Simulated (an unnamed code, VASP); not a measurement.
# Ga31As32H2 (V_Ga-H2) in two plane-wave programs

One calculation is typed for both programs; each brings its own data sets. How far apart do they land? The cell is taken from a series of runs on this material, whose earlier steps may have relaxed, scaled, displaced or heated it; both programs get it as it stands.

Calculated with the unnamed code; plane waves, with VASP 6.6.1 beside it; PBE.

## Step 1: Set-up

The cell holds 65 atoms: 31 Ga, 32 As and 2 H. Cell: a = 11.487 Å, b = 11.487 Å, c = 11.487 Å, α = 90.0°, β = 90.0°, γ = 90.0°. It derives from GaAs (GaAs (F-43m)). Nearest the centre at fractional (0.500, 0.500, 0.500): H64 at 1.24 Å, H65 at 1.24 Å, As53 at 2.31 Å, As56 at 2.32 Å, As35 at 2.75 Å, As46 at 2.76 Å, Ga22 at 3.99 Å, Ga24 at 3.99 Å.

As a file:

```
Ga As H
1.0
    11.48699    0.00000    0.00000
     0.00000    0.00000  -11.48699
     0.00000   11.48699    0.00000
Ga As H
31 32 2
Direct
  0.00032 0.00072 0.99985
  0.99983 0.25124 0.25041
  0.25163 0.99972 0.24983
  0.25162 0.25070 0.99888
  0.99719 0.00072 0.49986
  0.00065 0.25039 0.75018
  0.25161 0.00171 0.74988
  0.24746 0.24501 0.50288
  0.99720 0.50072 0.99989
  0.00065 0.75105 0.24954
  0.24748 0.50376 0.24417
  0.25161 0.75075 0.00086
  0.00031 0.50072 0.49986
  0.99982 0.75019 0.74932
  0.24745 0.49769 0.75559
  0.24748 0.75643 0.49683
  0.50114 0.00070 0.99986
  0.50533 0.24664 0.24581
  0.75080 0.00084 0.25036
  0.75079 0.25123 0.99999
  0.50187 0.00071 0.49987
  0.50649 0.25484 0.74573
  0.75078 0.00060 0.74936
  0.74770 0.25649 0.50482
  0.50186 0.50071 0.99987
  0.50651 0.74656 0.25400
  0.74771 0.50568 0.25566
  0.75078 0.75021 0.99974
  0.50532 0.75475 0.75392
  0.74771 0.49576 0.74409
  0.74769 0.74494 0.49491
  0.12433 0.12328 0.37443
  0.12434 0.37529 0.12247
  0.37649 0.12457 0.12372
  0.36287 0.36171 0.36087
  0.12654 0.12548 0.87510
  0.12644 0.37553 0.62504
  0.37875 0.12601 0.62622
  0.37875 0.37435 0.87457
  0.12644 0.62590 0.37469
  0.12654 0.87596 0.12462
  0.37876 0.62708 0.12516
  0.37876 0.87541 0.37350
  0.12432 0.62614 0.87730
  0.12433 0.87814 0.62529
  0.36287 0.63969 0.63885
  0.37649 0.87684 0.87599
  0.62834 0.12648 0.37670
  0.62833 0.37755 0.12565
  0.87627 0.12594 0.12508
  0.87600 0.37597 0.37512
  0.62684 0.12590 0.87469
  0.61790 0.38511 0.61546
  0.87524 0.12675 0.62504
  0.87526 0.37554 0.87384
  0.61788 0.61629 0.38430
  0.62684 0.87553 0.12504
  0.87524 0.62589 0.12591
  0.87525 0.87467 0.37469
  0.62833 0.62387 0.87409
  0.62833 0.87494 0.62303
  0.87599 0.62546 0.62460
  0.87627 0.87549 0.87464
  0.44106 0.43678 0.43602
  0.44103 0.56454 0.56374
```

## Step 2: unnamed code: single point, PBE

The unnamed code runs on its default PAW (the set named soft_2) files.

With cell and atoms fixed, the geometry can't cause a difference; cores, projectors, grids and the points listed under the comparison can.

input.yaml reads:

```yaml
crystal:
  checkpoint: "../qm1_M2.relax_smeared.run"
  host: checkpoint
basis:
  ecutwfc: 420
  xc_grid: 2
hamiltonian:
  xc: pbe
kpoints:
  mp_grid: { grid: [2, 2, 2], shift: [0.5, 0.5, 0.5] }
scf:
  occupations: { method: fermi_dirac, width: 0.01 }
  max_iter: 80
output:
  forces: true
  eigenvalues: true
  charged_corrections: { defect_position: [0.5, 0.5, 0.5] }
checkpoint:
  read: "../qm1_M2.relax_smeared.run"
  write: "../qm1_M2.point_neutral.run"
  compress: false
  write_wavefunctions: false
  write_every: 100000
magnetization:
  spin_polarized: true
  initial_magnetization: 1
  spin_locking: { lock_magnetization: hard }
```

Started as:

```sh
dft run input.yaml --threads 4 --pin off --max-ram 14131MiB --backend cpu --events-out ev --progress --plain --runs-dir out
```

Numbers of over 12 decimals in the logs are rounded to 6 here.

The program printed:

```text
checkpoint.read: neither the saved density nor the saved orbitals are used: the state is of another total charge, and does not settle where this run's electrons and spins go. The run starts from its atoms. Which states do: the manual's quickstart, A charge series.
crystal.checkpoint: the structure is that of <dir>, a `relax` run, at its step 6: its result, under pbe at a charge of -1 e; 65 atoms read, 0 with a starting moment; this deck's charge is 0 e; no density is read with it (checkpoint.read); crystal.structure_sha256 for this input is
Engine: dft, aarch64-unknown-linux-gnu
Pseudopotentials: kind: paw
Pseudopotential: Ga, paw, valence charge 13, recommended cutoff 420 eV (normal), Ga.paw
Pseudopotential: As, paw, valence charge 15, recommended cutoff 420 eV (normal), As.paw
Pseudopotential: H, paw, valence charge 1, recommended cutoff 420 eV (normal), H.paw
Functional definition: PBE
  parameter kappa = 0.804
  parameter beta = 0.066725
  exchange = pbe_x(kappa = kappa, mu = beta*pi^2/3)
  correlation = pbe_c(beta = beta)
Crystal: 65 atoms, lattice volume = 1515.719 Å³
Basis set: ecut = 420 eV, 29423 PW (Γ), exchange–correlation on 160×160×160 points (8 copies of the dense FFT grid, shifted against one another)
Bands: 532, of which v1, the nominal top of the filled ones, is band 443 counted from 1 (442 counted from 0)
Symmetry: 1 space group operations
Space group: P1 (ITA 1), of the structure as read, at distance tolerance 1.1e-4 Å
Magnetic group: BNS 1.1 (UNI 1), of the structure as read, at distance tolerance 1.1e-4 Å
k-points: 4 of 8 (time reversal used)
Non-local potential: Ga, projectors of the file, l = 0: 2, l = 1: 2, l = 2: 3, l = 3: 1
Non-local potential: As, projectors of the file, l = 0: 2, l = 1: 2, l = 2: 3, l = 3: 1
Non-local potential: H, projectors of the file, l = 0: 2, l = 1: 1
PAW form: soft (Blöchl's): semilocal exchange-correlation on the pseudo side does not see the compensation charge
PAW one-centre angular grid: Ga, 590 points (default); XC on 64 Gauss nodes
PAW one-centre angular grid: As, 590 points (default); XC on 64 Gauss nodes
PAW one-centre angular grid: H, 110 points (default); XC on 64 Gauss nodes
Initial density: superposition of atomic densities (chi_scale 0.1, normalization cell)
Starting moments: Σ|m| = 1 μB on 65 of 65 sites
Initial wavefunctions: pseudopotential atomic-orbital guess
Functional: x = pbe(κ = 0.804, μ = 0.219515), c = pbe(β = 0.066725)
iter 1 solved again at ethr=2.29e-3 eV; its pass at ethr=3.10e-3 eV (dr2=2.02e1 eV) is discarded
SCF iter   1: F=—  HF=-272726.034836 eV  |F-HF|=—  |Δ(HF+E_count)|=         —  Δρ=1.78e-2 (↑1.78e-2 ↓1.75e-2)  dr2=2.03e1  dr2_m=2.88e-2  M=1.000 μB ∫|m|=1.007 μB  β_m=0.30  ethr=2.29e-3  ⟨swp⟩=2.0  Hψ=18425  notcnv=0
preconditioner: auto → Resta (q_TF=auto, 2.494 Å⁻¹)  ε∞=3.7  [insulator: Δε(μ)=0.077 eV  Ē_g=13.783 eV  σ=0.010 eV  W_gap=0.96  n_scr=388 (ndim 8)  ℏωp=22.7 eV  f_vac=0.007  D(μ)=2.07/eV (n_scr^D=0)  ε∞_Penn≈3.7]
spin=Collinear: Resta preconditioning applied to the charge; magnetization (m = ρ↑ − ρ↓) channel mixes plain (no charge-response kernel on spin).
SCF iter   2: F=—  HF=-272723.424227 eV  |F-HF|=—  |Δ(HF+E_count)|=    2.61e0  Δρ=1.31e-2 (↑1.31e-2 ↓1.31e-2)  dr2=9.92e0  dr2_m=1.71e-2  M=1.000 μB ∫|m|=1.010 μB  β_m=0.60  ethr=2.29e-3  ⟨swp⟩=2.0  Hψ=4970  notcnv=0
SCF iter   3: F=—  HF=-272721.959422 eV  |F-HF|=—  |Δ(HF+E_count)|=    1.46e0  Δρ=3.22e-3 (↑3.22e-3 ↓3.14e-3)  dr2=7.28e-1  dr2_m=2.38e-4  M=1.000 μB ∫|m|=1.038 μB  β_m=0.57  ethr=1.12e-3  ⟨swp⟩=4.0  Hψ=5700  notcnv=0
SCF iter   4: F=—  HF=-272721.811030 eV  |F-HF|=—  |Δ(HF+E_count)|=   1.48e-1  Δρ=1.12e-3 (↑1.12e-3 ↓1.10e-3)  dr2=1.10e-1  dr2_m=3.57e-5  M=1.000 μB ∫|m|=1.051 μB  β_m=0.74  ethr=8.23e-5  ⟨swp⟩=2.2  Hψ=7282  notcnv=0  defer=672
SCF iter   5: F=—  HF=-272721.862768 eV  |F-HF|=—  |Δ(HF+E_count)|=   5.17e-2  Δρ=3.13e-4 (↑3.05e-4 ↓3.13e-4)  dr2=8.12e-3  dr2_m=4.27e-6  M=1.000 μB ∫|m|=1.056 μB  β_m=0.74  ethr=1.24e-5  ⟨swp⟩=2.0  Hψ=4648  notcnv=0  defer=672
SCF iter   6: F=—  HF=-272721.871455 eV  |F-HF|=—  |Δ(HF+E_count)|=   8.69e-3  Δρ=1.53e-4 (↑1.51e-4 ↓1.53e-4)  dr2=2.08e-3  dr2_m=1.40e-6  M=1.000 μB ∫|m|=1.057 μB  β_m=0.78  ethr=9.18e-7  ⟨swp⟩=2.0  Hψ=7088  notcnv=0  defer=672
SCF iter   7: F=—  HF=-272721.874155 eV  |F-HF|=—  |Δ(HF+E_count)|=   2.70e-3  Δρ=5.98e-5 (↑5.17e-5 ↓5.98e-5)  dr2=4.99e-4  dr2_m=1.75e-6  M=1.000 μB ∫|m|=1.056 μB  β_m=0.74  ethr=2.35e-7  ⟨swp⟩=2.0  Hψ=7048  notcnv=0  defer=672
SCF iter   8: F=—  HF=-272721.874408 eV  |F-HF|=—  |Δ(HF+E_count)|=   2.54e-4  Δρ=2.55e-5 (↑2.55e-5 ↓2.48e-5)  dr2=4.42e-5  dr2_m=5.38e-8  M=1.000 μB ∫|m|=1.056 μB  β_m=0.74  ethr=5.63e-8  ⟨swp⟩=2.0  Hψ=5926  notcnv=0  defer=672
[...]
k-point 3 ↓: bands = [... 439 lower, 6.7640, 7.0100, 7.1806, 7.4630, 8.4442, 8.8216, 9.1604, 9.1902, ... 85 higher]
```

Wall time 9 min (4 threads of Arm Neoverse V2, shared host); peak memory 9 GiB.

The column dr2 measures how far the density is from self-consistency, as an energy; F and HF (Harris–Foulkes) agree once it is small.

## Step 3: VASP: single point, PBE

The same cell, functional, mesh and smearing now go to VASP, with its own data sets.

Lines of VASP's logs that name or quote its potential files are left out.

INCAR reads:

```
SYSTEM = Ga31As32H2
PREC = Accurate
ENCUT = 400
EDIFF = 1E-06
NELM = 200
ISMEAR = -1
SIGMA = 0.01
LREAL = Auto
ALGO = Normal
GGA = PE
NBANDS = 328
ISPIN = 2
MAGMOM = 0 0 0 0 0 0 0 0 0 0 0 0 0 0 0 0 0 0 0 0 0 0.01 0 0 0 0.01 0 0 0 0 0 0.01 0.01 0.01 0 0.01 0.01 0.01 0.01 0.01 0.01 0.01 0.01 0.01 0.01 0 0.01 0 0 0.01 0.01 0.03 0.08 0.02 0.02 0.08 0.03 0.02 0.02 0 0 0.01 0.01 0 0
LORBIT = 11
LWAVE = .FALSE.
LCHARG = .FALSE.
ISIF = 2
ISYM = 0
NUPDOWN = 1
LASPH = .TRUE.
GGA_COMPAT = .FALSE.
```

POSCAR reads:

```
Ga31As32H2
1.0
   11.4869895839      0.0000000000      0.0000000000
    0.0000000000      0.0000000000    -11.4869895839
    0.0000000000     11.4869895839      0.0000000000
Ga As H
31 32 2
Direct
    0.0003192008      0.0007223564      0.9998523316
    0.9998320825      0.2512406280      0.2504067898
    0.2516250187      0.9997155474      0.2498314959
    0.2516154343      0.2506995175      0.9988755444
    0.9971878392      0.0007173642      0.4998586402
    0.0006491861      0.2503924942      0.7501830199
    0.2516056829      0.0017114604      0.7498830476
    0.2474610481      0.2450081213      0.5028798543
    0.9971962586      0.5007174905      0.9998887181
    0.0006538272      0.7510499163      0.2495396005
    0.2474788596      0.5037623347      0.2441707753
    0.2516087206      0.7507494927      0.0008560382
    0.0003140225      0.5007206504      0.4998614164
    0.9998170897      0.7501882772      0.7493222297
    0.2474508947      0.4976901908      0.7555877966
    0.2474799433      0.7564314631      0.4968333100
    0.5011448633      0.0007028368      0.9998568353
    0.5053327004      0.2466395349      0.2458084916
    0.7507990097      0.0008360883      0.2503603397
    0.7507897998      0.2512342917      0.9999919608
    0.5018659841      0.0007050041      0.4998717766
    0.5064864092      0.2548352244      0.7457337281
    0.7507815132      0.0006024070      0.7493617928
    0.7477034841      0.2564884551      0.5048152832
    0.5018647462      0.5007070901      0.9998733177
    0.5065111883      0.7465609760      0.2539968973
    0.7477104753      0.5056777110      0.2556564021
    0.7507819958      0.7502068027      0.9997399444
    0.5053189590      0.7547529559      0.7539163516
    0.7477084957      0.4957592191      0.7440869495
    0.7476911066      0.7449371892      0.4949091330
    0.1243261033      0.1232824740      0.3744347858
    0.1243413230      0.3752887315      0.1224701915
    0.3764891018      0.1245736611      0.1237247100
    0.3628719318      0.3617084258      0.3608705970
    0.1265440463      0.1254782796      0.8751035458
    0.1264355782      0.3755349031      0.6250427059
    0.3787499543      0.1260146722      0.6262242633
    0.3787512584      0.3743523996      0.8745660322
    0.1264380732      0.6259018652      0.3746884734
    0.1265414785      0.8759612147      0.1246216263
    0.3787601360      0.6270813575      0.1251639995
    0.3787625178      0.8754098164      0.3734993971
    0.1243195063      0.6261414734      0.8772950583
    0.1243250491      0.8781354507      0.6252878907
    0.3628706526      0.6396888524      0.6388540946
    0.3764873027      0.8768433868      0.8759893915
    0.6283375124      0.1264751106      0.3767004289
    0.6283301905      0.3775483601      0.1256508904
    0.8762724791      0.1259412248      0.1250809818
    0.8759981000      0.3759675938      0.3751197182
    0.6268400937      0.1259005738      0.8746907915
    0.6179026497      0.3851145069      0.6154603837
    0.8752449678      0.1267483098      0.6250403663
    0.8752601060      0.3755417546      0.8738380575
    0.6178844506      0.6162856202      0.3842951362
    0.6268417336      0.8755292562      0.1250437224
    0.8752439881      0.6258931266      0.1259068130
    0.8752474783      0.8746735580      0.3746893818
    0.6283317533      0.6238682648      0.8740884091
    0.6283259188      0.8749355893      0.6230324652
    0.8759933520      0.6254641115      0.6246046067
    0.8762670685      0.8754926080      0.8746412169
    0.4410647422      0.4367843814      0.4360228626
    0.4410257312      0.5645421460      0.5637412026
```

KPOINTS reads:

```
Points of the shifted mesh
8
Reciprocal
 0.2500000000  0.2500000000  0.2500000000 1
 0.2500000000  0.2500000000  0.7500000000 1
 0.2500000000  0.7500000000  0.2500000000 1
 0.2500000000  0.7500000000  0.7500000000 1
 0.7500000000  0.2500000000  0.2500000000 1
 0.7500000000  0.2500000000  0.7500000000 1
 0.7500000000  0.7500000000  0.2500000000 1
 0.7500000000  0.7500000000  0.7500000000 1
```

Potentials, in the order of the species: Ga_d, As and H (PBE family, release 64).

Started as:

```sh
export OMP_NUM_THREADS=3
mpirun -np 1 vasp_std
```

The program printed:

```text
[banner, memory and clock lines left out]
running    1 mpi-ranks, on    1 nodes
[...]
Offloading initialized ...    1 GPUs detected
[...]
LDA part: xc-table for (Slater+PW92), standard interpolation
 POSCAR, INCAR and KPOINTS ok, starting setup
[...]
entering main loop
       N       E                     dE             d eps       ncg     rms          rms(c)
DAV:   1     0.644048491430E+04    0.64405E+04   -0.19399E+05 10600   0.204E+03
DAV:   2     0.111106386539E+04   -0.53294E+04   -0.52161E+04 11392   0.587E+02
DAV:   3    -0.111407269382E+03   -0.12225E+04   -0.11336E+04 12440   0.203E+02
DAV:   4    -0.262995333197E+03   -0.15159E+03   -0.14855E+03 13008   0.652E+01
[...]
DAV:  17    -0.266296961621E+03   -0.48642E-05   -0.41209E-05 10464   0.286E-02    0.349E-03
DAV:  18    -0.266296962956E+03   -0.13349E-05   -0.12793E-05  8856   0.193E-02    0.173E-03
DAV:  19    -0.266296963553E+03   -0.59660E-06   -0.61354E-06  9720   0.981E-03
   1 F= -.26629696E+03 E0= -.26629681E+03  d E =-.307196E-03  mag=     1.0000
```

OUTCAR, selected parts (step 3):

```text
  FREE ENERGIE OF THE ION-ELECTRON SYSTEM (eV)
  ---------------------------------------------------
  free  energy   TOTEN  =      -266.2969635528 eV

  energy  without entropy=     -266.2966563570  energy(sigma->0) =     -266.29680995

 magnetization (x)
# of ion       s       p       d       tot
------------------------------------------
    1       -0.001   0.001   0.001   0.002
    2       -0.001   0.001   0.001   0.001
    3       -0.000   0.002   0.001   0.002
    4       -0.000   0.002   0.001   0.002
    5       -0.001   0.003   0.001   0.004
    6       -0.001   0.001   0.001   0.001
    7       -0.000   0.002   0.001   0.002
    8       -0.000   0.002   0.001   0.002
    9       -0.001   0.003   0.001   0.004
   10       -0.001   0.001   0.001   0.001
   11       -0.000   0.002   0.001   0.002
   12       -0.000   0.002   0.001   0.002
   13       -0.000   0.001   0.001   0.001
[...]
--------------------------------------------------
tot          0.004   0.535   0.042   0.581

[... 1 further part left out ...]
```

The run ends at a pressure of 0.11 GPa, with forces up to 0.31 eV/Å.

## Step 4: Side by side

Known differences besides the potentials themselves: VASP starts from the moments at which the unnamed code ended; the data sets hold 885 valence electrons in the unnamed code (on its default PAW (the set named soft_2) files) and 565 in VASP; the cutoff is 420 eV in the unnamed code and 400 eV in VASP (PREC = Accurate, projectors in real space); site moments are counted in spheres of each program's own size. Total energies have different zeros and are not compared.

Both answers:

```csv
quantity,unnamed code,VASP,difference
"total moment, fixed by the input (μB)",1.00,1.00,0.00
moment on As56 (μB),0.08,0.09,-0.01
moment on As53 (μB),0.08,0.09,0.00
```

Forces on 7 of the 65 atoms, those with the largest forces and the largest differences (eV/Å; atoms numbered as in POSCAR):

```csv
atom,"unnamed code x, y, z","VASP x, y, z"
Ga22,"0.077, -0.001, -0.001","0.076, 0.000, -0.003"
As35,"-0.022, -0.002, 0.001","-0.070, -0.041, 0.041"
As46,"-0.023, 0.002, -0.002","-0.070, 0.042, -0.042"
As53,"-0.068, -0.100, -0.100","-0.081, -0.111, -0.113"
As56,"-0.067, 0.100, 0.100","-0.081, 0.102, 0.107"
H64,"0.129, 0.119, -0.119","0.186, 0.172, -0.173"
H65,"0.129, -0.119, 0.119","0.187, -0.172, 0.171"
```

The forces differ by 13 meV/Å r.m.s., which is 28.1 % of the r.m.s. force of 0.045 eV/Å (both taken over all components).

## Step 5: Outcome

| Item | Value |
| --- | --- |
| r.m.s. force difference (single point, PBE) | 13 meV/Å |

What this shows: The r.m.s. force difference is 13 meV/Å (single point, PBE), at about the 12 meV/Å picked in this series as the mark of a large difference. The data sets hold unlike numbers of valence electrons (885 in the unnamed code and 565 in VASP), so part of the differences may come from the potentials. What causes the difference of the single point, PBE pair stays open here. How closely two codes agree says nothing of how well the functional describes the real material.

[Lines on the potential files, build, host, timing and source positions are cut from VASP's logs without a mark.]

[Logs are printed without paths, hosts, clocks, repeated set-up lines and the standing remarks that a program may print on its own settings, such as how far it seeks lower states.]

[Hosts, paths, dates, database ids (printed as entryN), source tags and the programs' standing remarks are cut or masked in the printed files.]

[VASP runs that did not converge can be left out without a line of their own.]
